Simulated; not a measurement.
HgF2 built on the fluorite prototype, relaxed with r2SCAN, was run in a plane-wave code under altered settings. All numbers are computed, without spin polarisation but where a row says otherwise.

```
CELL_PARAMETERS angstrom
0.00000 2.77334 2.77334
2.77334 0.00000 2.77334
2.77334 2.77334 0.00000
ATOMIC_POSITIONS crystal
Hg 0.00000 0.00000 0.00000
F 0.25000 0.25000 0.25000
F 0.75000 0.75000 0.75000
```

The base run's other keys:
```yaml
kpoints:
  mp_grid: { grid: [4, 4, 4] }
hamiltonian:
  xc: hse06
scf:
  occupations: { method: fixed }
  n_extra_bands: 4
```

It takes 13 iterations with 869 plane waves at 420 eV and 8 k points, and leaves a mean stress of +1.02 GPa. The gap over this mesh is 2.900 eV.

Outcomes, with energy and stress as changes against the base:

| setting | outcome | ΔF (meV/atom) | Δ mean stress (GPa) | gap on the mesh (eV) | iterations |
| --- | --- | --- | --- | --- | --- |
| PBE hybrid, exx coeff 0.05, omega 0.2078 1/Å | converged | – | +3.2 | 1.309 | 10 |
| PBE hybrid, exx coeff 0.4, omega 0.3 1/Å | converged | – | -1.8 | 3.754 | 15 |
| PBE hybrid, exx coeff 0.3, omega 0.5 1/Å | converged | – | 0.0 | 2.468 | 14 |
| scf.exx.ecutfock_ratio: 1 | converged | +85 | 0.0 | 2.894 | 13 |
| scf.convergence.dr2_threshold: 1.0 | converged, warned | 0.0 | 0.0 | 2.900 | 17 |
| basis.ecutwfc: 0 | refused | – | – | – | – |

A dash marks a value that wasn't obtained or can't be compared. Stress is positive in compression.

- PBE hybrid, exx coeff 0.05, omega 0.2078 1/Å. That is 5 % exact exchange, screened with ω = 0.2078 1/Å, against HSE06's 25 % screened at 0.208 1/Å. The mean stress moves by +3.2 GPa and the gap on the mesh by -1.591 eV (to 1.309). Totals of different functionals aren't comparable.
- PBE hybrid, exx coeff 0.4, omega 0.3 1/Å. That is 40 % exact exchange, screened with ω = 0.3 1/Å, against HSE06's 25 % screened at 0.208 1/Å. The mean stress moves by -1.8 GPa and the gap on the mesh by +0.854 eV (to 3.754). Totals of different functionals aren't comparable.
- PBE hybrid, exx coeff 0.3, omega 0.5 1/Å. That is 30 % exact exchange, screened with ω = 0.5 1/Å, against HSE06's 25 % screened at 0.208 1/Å. The mean stress moves by 0.0 GPa and the gap on the mesh by -0.433 eV (to 2.468). Totals of different functionals aren't comparable.
- scf.exx.ecutfock_ratio: 1. The free energy moves by +85 meV an atom, the mean stress by 0.0 GPa and the gap on the mesh by -0.006 eV (to 2.894). The result is sensitive to this setting.
- scf.convergence.dr2_threshold: 1.0. It converges in 17 iterations against the base's 13. Even so loose a threshold leaves the results unchanged here, which can't be counted on. Warned: force scf threshold loose.
- basis.ecutwfc: 0. The program doesn't start. Error: invalid value for `basis.ecutwfc`: must be finite and > 0; got 0 eV

Within 1 meV an atom, 0.1 GPa and 0.005 eV of the base stay: scf.convergence.dr2_threshold: 1.0.

Spin-orbit coupling is left out; in compounds of Pb, Bi, Tl or Hg it can lower a gap by up to about 1 eV, split its edges or invert the bands.

The meshes of the hybrids are coarse, so their gaps aren't converged to the digits shown.

Run times: 6 of the runs behind this (inputs of 3 atoms) needed 7.2 to 9.8 s of wall time each (median 9.1 s), on 4 threads (processor not recorded). Of these: HSE06 single point, 8.9 s. Launch command: `dft run input.yaml --threads 4 --pin off --max-ram 3686MiB --backend cpu --events-out ev --progress --plain --runs-dir out`. The program was a development build.
